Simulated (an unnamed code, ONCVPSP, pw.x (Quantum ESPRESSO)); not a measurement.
# lanthanum (La): does the ONCV potential hold in the solid?

```json
{
 "Element": "lanthanum",
 "Generator": "ONCVPSP 4.0.1.1 (patched build)",
 "Type": "optimised norm-conserving Vanderbilt (ONCV)",
 "Functional": "PBE",
 "Relativity": "scalar-relativistic",
 "Frozen core": "[Kr] 4d10",
 "Valence charge": "11",
 "Reference configuration": "5s2 5p6 5d1 6s2",
 "Partial waves": "5s+6s: rc 2.15 bohr, ncon 3, nbas 6, qcut 4.6 1/bohr, 2 projectors; 5p: rc 2.50 bohr, ncon 4, nbas 8, qcut 5.2 1/bohr, 2 projectors, debl 2.8 Ha; 5d: rc 2.95 bohr, ncon 4, nbas 7, qcut 3.3 1/bohr, 3 projectors, debl 3.2 Ha; f scattering state at 0.43 Ha: rc 2.90 bohr, ncon 4, nbas 9, qcut 4.3 1/bohr, 2 projectors, debl 3.1 Ha",
 "Local potential": "polynomial inside 1.90 bohr (lpopt 5, dvloc0 1 Ha)",
 "Core correction": "polynomial model core, fcfact 0.4"
}
```

In the f channel the program set the typed energies aside and used -0.160, 2.940 Ha.

Atomic tests: cutoffs needed: 8.5 Ha and 15 Ha (the cutoffs (Ha) at which the residual kinetic energy of the hardest occupied pseudo-wave falls to 1 and 0.1 mHa per electron) The cutoffs count occupied waves only; projector 2 of the f channel, the hardest unoccupied one, needs 56 Ha at the loose tolerance.; ghost test: no bound ghost flagged; GHOST(+) flagged for s at 103.8 eV, f at 463.6 eV; largest excitation error: -97 meV (all-electron minus pseudo) for 5s1 5p6 5d1 6s2, out of 4 test configurations.

Crystal test: sc La in pw.x 7.5, no spin, 10³ k-points, Fermi–Dirac smearing 0.01 Ry, cutoffs 50/200 Ry. The reference is all-electron LAPW (unnamed code) with the same functional, mesh and smearing; V0 and B0 come from Birch–Murnaghan fits to the pressures at five volumes. Errors are pseudo minus all-electron; Δ is the rms difference of the E(V) curves that follow from these fits, minima aligned, over ±6 % about the mean V0. Mesh and smearing are coarse, so the numbers serve the comparison and aren't converged zero-temperature values; the lattice is a test structure that the element need not adopt.

All-electron: a0 = 3.331 Å (V0 = 36.94 Å³/atom), B0 = 22.3 GPa.

Problem. How far does the potential miss the all-electron equation of state?

Solution. mean pressure error (GPa): +9.18. The pressure does not cross zero within the volumes sampled, so no fit is given. This is a poor potential for the solid.

```csv
V (Å³/atom),P all-electron (GPa),P pseudo (GPa)
35.159,1.20,12.98
36.084,0.55,10.83
37.009,-0.04,8.96
37.934,-0.56,7.34
38.859,-1.03,5.93
```

Problem. At the middle volume, how do free energy and pressure move when the wave cutoff is lowered (ecutrho kept at four times it)?

Solution.

```csv
cutoff (Ry),shift of F (meV/atom),shift of P (GPa)
22,+100.2,+1.27
30,+69.2,+1.41
40,+12.5,+0.79
```

Input at the middle volume:

```
&control
  calculation='scf', prefix='x', pseudo_dir='./', outdir='./tmp', tstress=.true., disk_io='low'
/
&system
  ibrav=0, nat=1, ntyp=1, ecutwfc=50, ecutrho=200, nbnd=13,
  occupations='smearing', smearing='fd', degauss=0.01
/
&electrons
  conv_thr=1e-09, mixing_beta=0.4, electron_maxstep=70
/
ATOMIC_SPECIES
La 1.0 La.UPF
CELL_PARAMETERS angstrom
  3.33249201 0.00000000 0.00000000
  0.00000000 3.33249201 0.00000000
  0.00000000 0.00000000 3.33249201
ATOMIC_POSITIONS crystal
La 0.0000 0.0000 0.0000
K_POINTS automatic
10 10 10 0 0 0
```

```bash
pw.x < La.scf.in > La.scf.out
```

Lines of the output:

```
Message from routine setup:
     using ibrav=0 with symmetry is DISCOURAGED, use correct ibrav instead
     lattice parameter (alat)  =       6.2975  a.u.
     unit-cell volume          =     249.7491 (a.u.)^3
     number of electrons       =        11.00
     number of Kohn-Sham states=           13
     kinetic-energy cutoff     =      50.0000  Ry
     charge density cutoff     =     200.0000  Ry
     scf convergence threshold =      1.0E-09
     Exchange-correlation= PBE
     number of k points=    56  Fermi-Dirac smearing, width (Ry)=  0.0100
     iteration #  1     ecut=    50.00 Ry     beta= 0.40
     c_bands:  1 eigenvalues not converged
     c_bands:  2 eigenvalues not converged
     c_bands:  1 eigenvalues not converged
     c_bands:  2 eigenvalues not converged
     c_bands:  1 eigenvalues not converged
     c_bands:  1 eigenvalues not converged
     c_bands:  4 eigenvalues not converged
     c_bands:  3 eigenvalues not converged
     [... 34 repeated lines left out ...]
     total energy              =     -83.35249636 Ry
     estimated scf accuracy    <       0.00286585 Ry
     iteration #  2     ecut=    50.00 Ry     beta= 0.40
     [... 4 repeated lines left out ...]
     total energy              =     -83.35241490 Ry
     estimated scf accuracy    <       0.00084684 Ry
     iteration #  3     ecut=    50.00 Ry     beta= 0.40
     [... 7 repeated lines left out ...]
     total energy              =     -83.35248975 Ry
     estimated scf accuracy    <       0.00001411 Ry
     iteration #  4     ecut=    50.00 Ry     beta= 0.40
     [... 20 repeated lines left out ...]
     total energy              =     -83.35251595 Ry
     estimated scf accuracy    <       0.00000282 Ry
     iteration #  5     ecut=    50.00 Ry     beta= 0.40
     [... 13 repeated lines left out ...]
     total energy              =     -83.35251660 Ry
     estimated scf accuracy    <       0.00000044 Ry
     iteration #  6     ecut=    50.00 Ry     beta= 0.40
     [... 7 repeated lines left out ...]
     total energy              =     -83.35251670 Ry
     estimated scf accuracy    <          4.8E-09 Ry
     iteration #  7     ecut=    50.00 Ry     beta= 0.40
     [... 5 repeated lines left out ...]
     total energy              =     -83.35251671 Ry
     estimated scf accuracy    <          1.6E-09 Ry
     iteration #  8     ecut=    50.00 Ry     beta= 0.40
     [... 2 repeated lines left out ...]
     the Fermi energy is    11.1615 ev
!    total energy              =     -83.35251671 Ry
     estimated scf accuracy    <          9.9E-11 Ry
     smearing contrib. (-TS)   =      -0.00850138 Ry
     The total energy is F=E-TS. E is the sum of the following terms:
     one-electron contribution =      -7.15701497 Ry
     hartree contribution      =       8.36631805 Ry
     xc contribution           =     -30.03753478 Ry
     ewald contribution        =     -54.51578363 Ry
     convergence has been achieved in   8 iterations
          total   stress  (Ry/bohr**3)                   (kbar)     P=       89.59
```

The run at the middle volume (56 k-points, 8 iterations) took about 40 s on one core of a shared host (Neoverse-N1, 64 threads, 124 GiB, load 60).
